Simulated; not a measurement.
Rocksalt SrTe, relaxed with r2SCAN. Space group Fm-3m (No. 225), cubic; a = 6.706 Å in the conventional setting, 37.69 Å³ an atom. Sr has 6 Te at 3.35 Å; Te has 6 Sr at 3.35 Å.

The axes x, y and z are those of this cell:
```
CELL_PARAMETERS angstrom
0.00000 3.35276 3.35276
3.35276 0.00000 3.35276
3.35276 3.35276 0.00000
ATOMIC_POSITIONS crystal
Sr 0.00000 0.00000 0.00000
Te 0.50000 0.50000 0.50000
```

Unstrained: The PBE gap is indirect, 1.769 eV (Γ to X), below the direct gap of 2.491 eV at X. The r2SCAN gap is indirect, 2.170 eV (Γ to X), below the direct gap of 2.908 eV at X. With HSE06 the valence top lies at Γ and the conduction bottom at X, 2.492 eV higher; the smallest vertical gap, at X, is 3.295 eV. Meshes: PBE 6×6×6, r2SCAN 6×6×6, HSE06 4×4×4. Strains are changes of length per length, and xy shears are angles. After each strain the atoms were relaxed again with r2SCAN within the symmetry that the strain leaves, so tilts or polar shifts that break it weren't tested; points keep the names that they have in the unstrained zone. No spin polarisation and no zero-point or thermal motion.

(1) One strain changed the r2SCAN stress by xx -1.83, yy -1.83, zz -1.83 GPa (compression positive) and the gap by +0.135 eV (PBE), +0.134 eV (r2SCAN), +0.141 eV (HSE06). Which kind of strain was it, and roughly how large?

(2) Estimate what xy shear, engineering strain (angle) +1.5 % does to the gap.

(3) Estimate what isotropic -0.5 % on every length does to the gap.

(4) Apply uniaxial -3.0 % along [111], other directions held. How far does the gap move, against the unstrained cell?

(5) Estimate what uniaxial +2.5 % along x, other directions held does to the gap.

## Answers

(1) Isotropic +2.0 % on every length. The pattern of the stress gives the kind; the size needs the stiffness, so it is an estimate.

(2) PBE: the gap goes from 1.769 to 1.732 eV (-0.037 eV); with r2SCAN the top three valence levels at Γ, degenerate before, become 1+1+1 from the top over 74 meV. r2SCAN: the gap goes from 2.170 to 2.131 eV (-0.039 eV). HSE06: the gap goes from 2.492 to 2.452 eV (-0.040 eV). The r2SCAN energy rises by 0.4 meV an atom.

(3) PBE: the gap goes from 1.769 to 1.732 eV (-0.037 eV). r2SCAN: the gap goes from 2.170 to 2.133 eV (-0.037 eV). HSE06: the gap goes from 2.492 to 2.453 eV (-0.039 eV). The r2SCAN energy rises by 1.0 meV an atom.

(4) PBE: the gap goes from 1.769 to 1.595 eV (-0.174 eV); with r2SCAN the top three valence levels at Γ, degenerate before, become 1+2 from the top over 147 meV. r2SCAN: the gap goes from 2.170 to 1.992 eV (-0.178 eV). HSE06: the gap goes from 2.492 to 2.307 eV (-0.185 eV). The r2SCAN energy rises by 6.2 meV an atom.

(5) PBE: the gap goes from 1.769 to 1.821 eV (+0.052 eV); with r2SCAN the top three valence levels at Γ, degenerate before, become 2+1 from the top over 18 meV. r2SCAN: the gap goes from 2.170 to 2.220 eV (+0.050 eV). HSE06: the gap goes from 2.492 to 2.548 eV (+0.056 eV). The r2SCAN energy rises by 5.4 meV an atom.

Spin-orbit coupling is left out, which matters wherever the heavy atoms make up the band edges.

The meshes of the hybrids are coarse, so their gaps aren't converged to the digits shown.

The splittings at Γ are without spin-orbit coupling, which exceeds them in such compounds, regroups them and changes the shifts of the gap.

Wall time of the runs with 2 atoms in the input: PBE single point (6 runs), 0.75 to 1.5 s each; r2SCAN single point (6 runs), 1.6 to 3.3 s each; HSE06 single point (6 runs), 17 to 22 s each. They ran on 4 threads of Arm Neoverse V1. Launch command: `dft run input.yaml --threads 4 --pin off --max-ram 4608MiB --backend cpu --events-out ev --progress --plain --runs-dir out`. Each time covers all that its run computed. The hosts were shared with other jobs. The program was a development build.
